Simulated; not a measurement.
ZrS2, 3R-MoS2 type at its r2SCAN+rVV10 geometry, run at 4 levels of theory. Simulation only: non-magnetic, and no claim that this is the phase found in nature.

The LDA input:
```yaml
crystal:
  lattice:
    - [1.7823799397, 1.029057538, 6.1727897407]
    - [-1.7823799397, 1.029057538, 6.1727897407]
    - [0.0, -2.058115076, 6.1727897407]
  atoms:
    - { symbol: Zr, position: [-0.0001166495, -0.0001166495, -0.0001166495] }
    - { symbol: S, position: [0.4178923885, 0.4178923885, 0.4178923885] }
    - { symbol: S, position: [0.2488909276, 0.2488909276, 0.2488909276] }
kpoints:
  mp_grid: { grid: [8, 8, 8] }
  band_path:
    path:
      - [0.0, 0.0, 0.0]
      - [-0.5, -0.5, -0.5]
      - [-0.5, -0.1851945194, -0.8148054806]
      - [-0.1851945194, 0.1851945194, -0.5]
      - [0.0, 0.0, -0.5]
      - [0.0, 0.3425972597, -0.3425972597]
      - [-0.3425972597, 0.0, -0.6574027403]
      - [-0.5, 0.0, -0.5]
      - [0.25, 0.25, -0.375]
      - [0.0, 0.0, -0.35]
    npoints: 1
hamiltonian:
  xc: lda
scf:
  occupations: { method: fixed }
  n_extra_bands: 4
output:
  forces: true
  stress: true
  eigenvalues: true
```

Main results, then, where recorded, the levels near the gap in eV from the Fermi energy (columns number the bands from 0), one row a point of the path (Γ, T, H₂, H₀, L, S₀, S₂, F, (1/4, 1/4, -3/8), L–Γ (0.30)):
```
Crystal: 3 atoms, lattice volume = 67.932 Å³
Symmetry: 6 space group operations
Space group: R3m (ITA 160)
```
```
Basis set: ecut = 420 eV, 1305 PW (Γ), FFT grids on a1−a3, a2−a3, a3
k-points: 65 of 512 (time reversal used)
SCF converged after 7 iterations
Free energy (F): -5820.666587 eV
Fermi energy:    7.337840 eV
--- Forces (eV/Å), atoms counted from 1 ---
  atom   1  Zr      0.00000      0.00000    -0.02348
  atom   2  S       0.00000      0.00000    -0.25035
  atom   3  S       0.00000      0.00000      0.27379
--- Stress (GPa, compression-positive) ---
       -4.408735       0.000000       0.000000
        0.000000      -4.408735       0.000000
        0.000000       0.000000      -3.109800
  P = ⅓ Tr σ = -3.9758 GPa (-39.758 kbar)
```
```tsv
band_8	band_9	band_10	band_11	band_12	band_13	band_14
-2.390	-1.465	-1.465	0.000	1.315	2.884	2.884
-2.431	-2.020	-1.392	-1.392	1.902	2.940	2.940
-3.345	-3.144	-2.368	-1.305	0.694	2.189	4.085
-3.345	-3.144	-2.368	-1.305	0.694	2.189	4.085
-3.347	-2.759	-1.337	-0.921	0.140	3.219	3.459
-3.413	-3.137	-2.300	-1.343	0.719	2.154	4.096
-3.413	-3.137	-2.300	-1.343	0.719	2.154	4.096
-3.103	-2.616	-1.564	-1.448	0.150	3.165	3.473
-3.239	-2.568	-1.550	-1.180	0.063	3.046	3.459
-3.126	-2.553	-1.544	-0.790	0.092	3.062	3.223
```

The LDA gap is indirect, 0.06 eV (Γ to k = (1/4, 1/4, -3/8)), below the direct gap of 0.88 eV at L–Γ (0.30 of the way from L). (So small a gap could close between the points sampled.)

r2SCAN. Against the first input these blocks differ (the band path and keys that only write files left aside):
```yaml
hamiltonian:
  xc: r2scan
```

```
Basis set: ecut = 500 eV, 1733 PW (Γ), FFT grids on a1−a3, a2−a3, a3
k-points: 65 of 512 (time reversal used)
SCF converged after 8 iterations
Free energy (F): -6011.394367 eV
Fermi energy:    7.378408 eV
--- Forces (eV/Å), atoms counted from 1 ---
  atom   1  Zr      0.00000      0.00000      0.00176
  atom   2  S       0.00000      0.00000    -0.04479
  atom   3  S       0.00000      0.00000      0.04304
--- Stress (GPa, compression-positive) ---
        0.900338       0.000000       0.000000
        0.000000       0.900338       0.000000
        0.000000       0.000000       0.833793
  P = ⅓ Tr σ = 0.8782 GPa (8.782 kbar)
```
```tsv
band_8	band_9	band_10	band_11	band_12	band_13	band_14
-2.444	-1.545	-1.545	0.000	1.791	3.175	3.175
-2.488	-1.982	-1.470	-1.470	2.373	3.252	3.252
-3.380	-3.221	-2.411	-1.337	1.024	2.671	4.491
-3.380	-3.221	-2.411	-1.337	1.024	2.671	4.491
-3.417	-2.868	-1.425	-0.936	0.522	3.587	3.944
-3.457	-3.210	-2.342	-1.375	1.046	2.639	4.503
-3.457	-3.210	-2.342	-1.375	1.046	2.639	4.503
-3.159	-2.726	-1.649	-1.463	0.532	3.532	3.955
-3.303	-2.673	-1.633	-1.187	0.461	3.414	3.928
-3.201	-2.656	-1.625	-0.792	0.484	3.428	3.706
```

r2SCAN gives an indirect gap of 0.46 eV, from Γ to k = (1/8, 1/8, -1/2); the least direct gap is 1.28 eV at L–Γ (0.30 of the way from L). With the atoms held, the mean pressure is +0.88 GPa (compression positive).

HSE06. Against the first input these blocks differ (the band path and keys that only write files left aside):
```yaml
kpoints:
  mp_grid: { grid: [6, 6, 6] }
hamiltonian:
  xc: hse06
```

```
Basis set: ecut = 420 eV, 1305 PW (Γ), FFT grids on a1−a3, a2−a3, a3
k-points: 32 of 216 (time reversal used)
Exchange kernel: α = 0.2500, screened, ω = 0.2079 Å⁻¹, Wigner–Seitz truncation, v(0) = 1046.2234 eV·Å³, q-mesh 6×6×6
hybrid outer 1: dexx = +1.264e-2 eV, tail = 1.31e-5 eV
hybrid outer 2: dexx = +4.401e-7 eV, tail = 2.99e-9 eV, Δε = 6.74e-4 eV, ΔF = 3.06e-3 eV/Å
hybrid SCF converged: 2 outer / 13 inner (+6 warm-up)
Free energy (F): -5995.654927 eV
Fermi energy:    7.042907 eV
--- Forces (eV/Å), atoms counted from 1 ---
  atom   1  Zr      0.00000      0.00000      0.01488
  atom   2  S       0.00000      0.00000    -0.24759
  atom   3  S       0.00000      0.00000      0.23265
--- Stress (GPa, compression-positive) ---
       -0.057395       0.000000       0.000000
        0.000000      -0.057395       0.000000
        0.000000       0.000000       0.025385
  P = ⅓ Tr σ = -0.0298 GPa (-0.298 kbar)
```
```tsv
band_8	band_9	band_10	band_11	band_12	band_13	band_14
-2.526	-1.553	-1.553	0.000	2.432	3.796	3.796
-2.574	-2.096	-1.473	-1.473	3.018	3.884	3.884
-3.605	-3.443	-2.562	-1.426	1.612	3.366	5.210
-3.605	-3.443	-2.562	-1.426	1.612	3.366	5.210
-3.632	-3.001	-1.465	-0.994	0.975	4.370	4.753
-3.696	-3.428	-2.491	-1.464	1.637	3.333	5.225
-3.696	-3.428	-2.491	-1.464	1.637	3.333	5.225
-3.357	-2.848	-1.698	-1.551	0.979	4.313	4.747
-3.518	-2.786	-1.681	-1.259	0.939	4.167	4.635
-3.400	-2.767	-1.671	-0.834	0.984	4.177	4.449
```

With HSE06 the valence top lies at Γ and the conduction bottom at k = (1/4, 1/4, -3/8), 0.94 eV higher; the smallest vertical gap, at L–Γ (0.30 of the way from L), is 1.82 eV. The mean stress, 0.0 GPa, is small, and the program warns that its thresholds are loose for a hybrid's stress.

**Question.** In the first input these blocks are replaced (the band path and keys that only write files left aside):
```yaml
kpoints:
  mp_grid: { grid: [4, 4, 4] }
hamiltonian:
  xc: hse06
scf:
  occupations: { method: fermi_dirac, width: 0.02 }
  n_extra_bands: 8
magnetization:
  noncollinear: true
  spin_orbit: true
output:
  eigenvalues: true
```
What comes out?

**Answer.**
```
Basis set: ecut = 420 eV, 1305 PW (Γ), FFT grids on a1−a3, a2−a3, a3
k-points: 13 of 64 (time reversal used)
Exchange kernel: α = 0.2500, screened, ω = 0.2079 Å⁻¹, Wigner–Seitz truncation, v(0) = 1023.2211 eV·Å³, q-mesh 4×4×4
hybrid outer 1: dexx = +1.262e-2 eV, tail = 2.63e-5 eV
hybrid outer 2: dexx = +6.622e-7 eV, tail = 1.14e-7 eV, Δε = 8.26e-4 eV
hybrid SCF converged: 2 outer / 10 inner (+10 warm-up)
Free energy (F): -5994.625035 eV
Fermi energy:    7.511111 eV
```
```tsv
band_16	band_17	band_18	band_19	band_20	band_21	band_22	band_23	band_24	band_25	band_26	band_27	band_28	band_29
-2.987	-2.987	-2.056	-2.056	-1.983	-1.983	-0.468	-0.468	1.973	1.973	3.304	3.304	3.363	3.363
-3.034	-3.034	-2.560	-2.560	-1.976	-1.976	-1.903	-1.903	2.557	2.557	3.394	3.394	3.442	3.442
-4.099	-4.047	-3.919	-3.900	-3.053	-3.005	-1.898	-1.889	1.108	1.198	2.903	2.911	4.722	4.774
-4.099	-4.047	-3.919	-3.900	-3.053	-3.005	-1.898	-1.889	1.108	1.198	2.903	2.911	4.722	4.774
-4.099	-4.099	-3.467	-3.467	-1.941	-1.941	-1.456	-1.456	0.517	0.517	3.909	3.909	4.297	4.297
-4.186	-4.144	-3.899	-3.890	-2.986	-2.930	-1.933	-1.930	1.131	1.224	2.871	2.877	4.732	4.796
-4.186	-4.144	-3.899	-3.890	-2.986	-2.930	-1.933	-1.930	1.131	1.224	2.871	2.877	4.732	4.796
-3.823	-3.823	-3.315	-3.315	-2.183	-2.183	-2.007	-2.007	0.521	0.521	3.852	3.852	4.283	4.283
-3.986	-3.983	-3.253	-3.252	-2.156	-2.154	-1.723	-1.721	0.478	0.483	3.704	3.710	4.161	4.184
-3.876	-3.860	-3.233	-3.233	-2.142	-2.142	-1.300	-1.298	0.524	0.527	3.714	3.716	3.989	3.991
```
The HSE06+SOC gap is indirect, 0.95 eV (Γ to k = (1/4, 1/4, -3/8)), below the direct gap of 1.82 eV at L–Γ (0.30 of the way from L).

The hybrids run on coarser meshes, which limits their stresses and small splittings of levels.

Totals of different functionals, or with and without spin-orbit coupling, can't be compared.

Only the levels marked +SOC include spin-orbit coupling.

The meshes of the hybrids are coarse, so their gaps aren't converged to the digits shown.

Cost: 7 timed runs behind this (inputs of 3 atoms) needed 7.9 s to 9.9 min of wall time each (median 44 s), on 2 threads (processor not recorded). For example: LDA single point, 7.9 s; r2SCAN single point, 20 s; r2SCAN+rVV10 relaxation, 2.6 min; HSE06 single point, 6.8 min. The times give a sense of scale, and aren't a controlled comparison. The program was a development build.
